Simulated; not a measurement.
**LaAs (zincblende): gap against strain (epitaxial in the plane normal to [111])**

LaAs in the zincblende structure, relaxed with r2SCAN, then strained (epitaxial in the plane normal to [111]; changes of length per length, axes as in the cell below) with the atoms relaxed again within the symmetry that is left. Space group F-43m (No. 216), cubic; a = 6.800 Å in the conventional setting, 39.31 Å³ an atom. La has 4 As at 2.94 Å; As has 4 La at 2.94 Å. The cell comes from a prototype generator: it can be a known phase or a hypothetical one. Spin polarisation is off.

```
CELL_PARAMETERS angstrom
0.00000 3.40013 3.40013
3.40013 0.00000 3.40013
3.40013 3.40013 0.00000
ATOMIC_POSITIONS crystal
La 0.00000 0.00000 0.00000
As 0.25000 0.25000 0.25000
```

Gaps are the least over each mesh (PBE 6×6×6, r2SCAN 6×6×6, HSE06 4×4×4 when unstrained) and the special points, which keep their unstrained names; stress is the change from the unstrained cell, compression positive.

| strain (%) | free normal strain (%) | gap, PBE (eV) | gap, r2SCAN (eV) | gap, HSE06 (eV) | edges, HSE06 | in-plane stress, r2SCAN (GPa) | energy rise, r2SCAN (meV/atom) |
| --- | --- | --- | --- | --- | --- | --- | --- |
| -4.77 | +5.69 | 1.352 | 1.594 | 1.894 | X → W | +2.28 | 25.6 |
| -2.66 | +3.36 | 1.406 | 1.646 | 1.960 | X → W | +1.20 | 7.6 |
| 0.0 | 0.00 | 1.444 | 1.684 | 2.006 | W | 0.00 | 0.0 |
| +4.02 | -6.64 | 1.395 | 1.641 | 1.955 | (0.234, -1/2, -0.240) → (0.229, -1/2, -0.229) | -1.43 | 14.6 |

With HSE06 the edges change from X → W (indirect) to W (direct) between -2.66 and 0.0 %. With r2SCAN the edges change from X → W (indirect) to W (direct) between -2.66 and 0.0 %. With PBE the edges change from X → W (indirect) to W (direct) between -2.66 and 0.0 %.

Spin-orbit coupling is left out.

Where an edge lies off the special points, it is a point of the mesh or the k point where a search put PBE's edge or least direct gap, reused for the other functionals, whose own edges may lie a little apart.

Coordinates of k points refer to the reciprocal vectors of the primitive cell of the runs.

The meshes of the hybrids are coarse, so their gaps aren't converged to the digits shown.

Time and hardware: 15 timed runs behind this (inputs of 2 atoms) took 2.4 to 80 s of wall time each (median 8.2 s), on 2 to 4 threads of Arm Neoverse V1 (where recorded). For example: PBE single point (3 runs), 2.4 to 4.3 s each on 4 threads; PBE band structure, 3.4 s on 2 threads; r2SCAN single point (4 runs), 4.3 to 8.2 s each on 2 to 4 threads; PBE relaxation, 11 s on 2 threads; r2SCAN relaxation, 11 s on 2 threads; HSE06 single point (4 runs), 35 to 80 s each on 2 to 4 threads. The times give a sense of scale, and aren't a controlled comparison. Some hosts were shared, so the times are rough. The program was a development build.
